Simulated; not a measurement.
**Relaxing lanthanum (diamond)**

These are results of DFT, LDA (PW92), plane waves (420 eV) with PAW, scalar-relativistic, not measurements. (PAW data from PBE, frozen cores regenerated.)

k-point mesh 8×8×8, Fermi-Dirac smearing 0.1 eV, no spin polarisation. Cell and atoms relax.

Starting structure:

```
La
1.0
     0.00000    3.69654    3.69654
     3.69654    0.00000    3.69654
     3.69654    3.69654    0.00000
La
2
Direct
  0.12500 0.12500 0.12500
  0.87500 0.87500 0.87500
```

Q: The pressure at the start is -5.9 GPa. By how much does the volume change?

A: From 50.51 to 34.60 Å³ per atom, -31.5 %. The final cell has a = 6.517 Å.

Q: How much energy does the relaxation gain?

A: 516.6 meV per atom.

Time and hardware: the run behind this (2 atoms in its input) took 20 s of wall time on 2 threads (processor not recorded). The program was a development build.
